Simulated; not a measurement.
All numbers below come from DFT PBE, scalar-relativistic, plane waves, PAW. All cells share a 420 eV cutoff and Γ-centred k meshes spaced about 0.3 Å⁻¹ or finer (0.25 for metals, 2π included). No spin polarisation.

A search over trial structures of PC gave this relaxed cell.

```yaml
crystal:
  lattice:
    - [4.94760, 0.00000, 0.00000]
    - [0.00000, 6.66938, 0.00000]
    - [0.00000, 0.00000, 2.92478]
  atoms:
    - { symbol: P, position: [0.03118, 0.33279, 0.00000] }
    - { symbol: P, position: [0.96882, 0.66721, 0.00000] }
    - { symbol: P, position: [0.46882, 0.83279, 0.50000] }
    - { symbol: P, position: [0.53118, 0.16721, 0.50000] }
    - { symbol: C, position: [0.78692, 0.71610, 0.50000] }
    - { symbol: C, position: [0.21308, 0.28390, 0.50000] }
    - { symbol: C, position: [0.71308, 0.21610, 0.00000] }
    - { symbol: C, position: [0.28692, 0.78390, 0.00000] }
```

Question: Is this structure dynamically stable?

Answer: As far as tested, yes. The phonons on a 2×1×4 q mesh of the computed 8-atom cell show no imaginary mode. After random moves of the atoms it relaxes back. The optical modes at Γ run from 106 to 1023 cm⁻¹ without the long-range field that lifts LO modes in polar insulators, and the highest mode on the mesh lies at 1082 cm⁻¹. P is surrounded by 3 C at 1.75–1.76 Å and 1 P at 2.25 Å; C is surrounded by 3 P at 1.75–1.76 Å.

Wall-clock times, where recorded: PBE cell relaxation (8 atoms), 31 s on one thread; PBE phonon run, 5.4 min on 3 threads. They ran on Intel Xeon Platinum 8488C (Sapphire Rapids). Launch command of the longer: `dft run input.yaml --threads 3 --pin off --max-ram 7680MiB --backend cpu --events-out ev --progress --plain --runs-dir out`. Each time covers all that its run computed. The hosts were shared with other jobs. The program was a development build.
